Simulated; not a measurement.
Level of theory: DFT PBE, scalar-relativistic, plane waves, PAW. Settings: cutoff 420 eV, Γ-centred meshes spaced at most about 0.3 Å⁻¹, and about 0.25 Å⁻¹ or finer for metals (2π included), Gaussian smearing. No spin polarisation.

Temperature and zero-point effects are left out.

Question: Order these relaxed structures of CdGa2O3 by energy, lowest first, with the energy over the lowest of them.
A.

```cif
data_structure
_symmetry_space_group_name_H-M 'P-4m2'
_symmetry_Int_Tables_number 115
_cell_length_a 3.1608
_cell_length_b 3.1608
_cell_length_c 8.4431
_cell_angle_alpha 90.000
_cell_angle_beta 90.000
_cell_angle_gamma 90.000
_cell_volume 84.35
loop_
_atom_site_label
_atom_site_type_symbol
_atom_site_symmetry_multiplicity
_atom_site_Wyckoff_symbol
_atom_site_fract_x
_atom_site_fract_y
_atom_site_fract_z
_atom_site_occupancy
Cd1 Cd 1 a 0.00000 0.00000 0.00000 1
Ga1 Ga 2 g 0.00000 0.50000 0.63519 1
O1 O 1 b 0.50000 0.50000 0.00000 1
O2 O 2 g 0.00000 0.50000 0.39078 1
```

B.

```cif
data_structure
_symmetry_space_group_name_H-M 'P4/mmm'
_symmetry_Int_Tables_number 123
_cell_length_a 2.8713
_cell_length_b 2.8713
_cell_length_c 8.6187
_cell_angle_alpha 90.000
_cell_angle_beta 90.000
_cell_angle_gamma 90.000
_cell_volume 71.06
loop_
_atom_site_label
_atom_site_type_symbol
_atom_site_symmetry_multiplicity
_atom_site_Wyckoff_symbol
_atom_site_fract_x
_atom_site_fract_y
_atom_site_fract_z
_atom_site_occupancy
Cd1 Cd 1 a 0.00000 0.00000 0.00000 1
Ga1 Ga 2 g 0.00000 0.00000 0.33540 1
O1 O 2 h 0.50000 0.50000 0.17503 1
O2 O 1 d 0.50000 0.50000 0.50000 1
```

C.

```cif
data_structure
_symmetry_space_group_name_H-M 'Cmmm'
_symmetry_Int_Tables_number 65
_cell_length_a 5.3087
_cell_length_b 9.4059
_cell_length_c 3.4256
_cell_angle_alpha 90.000
_cell_angle_beta 90.000
_cell_angle_gamma 90.000
_cell_volume 171.05
loop_
_atom_site_label
_atom_site_type_symbol
_atom_site_symmetry_multiplicity
_atom_site_Wyckoff_symbol
_atom_site_fract_x
_atom_site_fract_y
_atom_site_fract_z
_atom_site_occupancy
Cd1 Cd 2 b 0.50000 0.00000 0.00000 1
Ga1 Ga 4 f 0.25000 0.25000 0.50000 1
O1 O 4 i 0.50000 0.22049 0.00000 1
O2 O 2 d 0.00000 0.00000 0.50000 1
```

Answer: A (0 meV/atom), B (389 meV/atom), C (421 meV/atom). Forms: A P-4m2; B P4/mmm; C Cmmm. Counting O atoms around Cd and Ga (those within 1.25 times the shortest such distance or 1.15 times the sum of covalent radii; a plus sign parts nearer from farther groups; the shortest distance is added where it is long for a bond): A has Cd 4, Ga 5; B has Cd 8 from 2.5 Å, Ga 8 from 2.5 Å; C has Cd 2, Ga 4+2. All come from invented guesses.

No dispersion correction is applied, so the spacing and binding between layers, chains or molecules are poorly described (P-4m2), and this can change margins and order among such cells. Cells relaxed within their symmetry can be saddle points. Some types were kept out of the candidates beforehand, so the set may lack a known form.
